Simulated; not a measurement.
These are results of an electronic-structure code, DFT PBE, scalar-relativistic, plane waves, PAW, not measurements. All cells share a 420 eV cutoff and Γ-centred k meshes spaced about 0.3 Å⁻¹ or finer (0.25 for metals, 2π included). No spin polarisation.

All energies are static (0 K, no zero-point motion).

Two forms of Ta5Si2Pd were relaxed alike.

A. Space group P4/mmm (No. 123), tetragonal, a = 3.399 Å, c = 11.528 Å. Ta on a site of symmetry 4mm is surrounded by 1 Ta at 2.70 Å, 4 Si at 2.73 Å, 4 Ta at 2.90 Å, 1 Ta at 3.23 Å and 4 Ta at 3.40 Å; around Ta on a site of symmetry 4/mmm lie 8 Ta at 2.90 Å, 2 Si at 2.92 Å and 4 Ta at 3.40 Å; Ta on a second site of symmetry 4mm is surrounded by 1 Ta at 2.70 Å, 4 Si at 2.78 Å, 4 Pd at 2.81 Å, 1 Ta at 2.91 Å and 4 Ta at 3.40 Å; Si has 9 Ta at 2.73–2.92 Å, 1 Pd at 2.85 Å and 4 Si at 3.40 Å; around Pd lie 8 Ta at 2.81 Å, 2 Si at 2.85 Å and 4 Pd at 3.40 Å.

B. Space group I4/mcm (No. 140), tetragonal, a = 6.714 Å, c = 11.702 Å. Ta on a site of symmetry 4/m is surrounded by 4 Si at 2.63 Å, 2 Pd at 2.93 Å and 8 Ta at 3.07 Å; around Ta on a site of symmetry m lie 3 Si at 2.63–2.65 Å, 2 Pd at 2.78 Å, 1 Ta at 2.88 Å, 5 Ta at 3.07–3.19 Å and 5 Ta at 3.51–3.56 Å; Si has 1 Si at 2.50 Å and 8 Ta at 2.63–2.65 Å; around Pd lie 10 Ta at 2.78–2.93 Å.

**Question.** Which would you expect to be lower, and how large is the difference?

**Answer.** B is lower, by 203 meV/atom. A has space group P4/mmm (No. 123), 16.7 Å³/atom and no gap on its mesh; B has space group I4/mcm (No. 140), 16.5 Å³/atom and no gap. Counting Pd or Ta atoms around Si (for each partner element, those within 1.25 times its shortest distance or 1.15 times the sum of covalent radii, where it is the nearest in units of that sum or under 1.3), A has Si 10 and B has Si 8. B holds Si–Si pairs (shortest 2.50 Å); in A the shortest Si–Si distance is 3.40 Å. Both come from trial cells of a structure search.

Spin–orbit coupling, which can matter for Ta, is left out. Trial moments fell under 0.15 μB along the way in P4/mmm and I4/mcm; another start might hold them. With atoms moved at random, B came back. A had no clear such test and can be a saddle point.

Wall times with 8 to 16 atoms in the input, where recorded: PBE single point (2 runs), 29 to 82 s each; PBE cell relaxation (2 runs), 3 to 8 min each. They ran on one thread of Intel Xeon Platinum 8375C (Ice Lake). Launch command: `dft run input.yaml --threads 1 --pin off --max-ram 2560MiB --backend cpu --events-out ev --progress --plain --runs-dir out`. The times give a sense of scale, and aren't a controlled comparison. The hosts were shared, so the times are rough. The program was a development build.
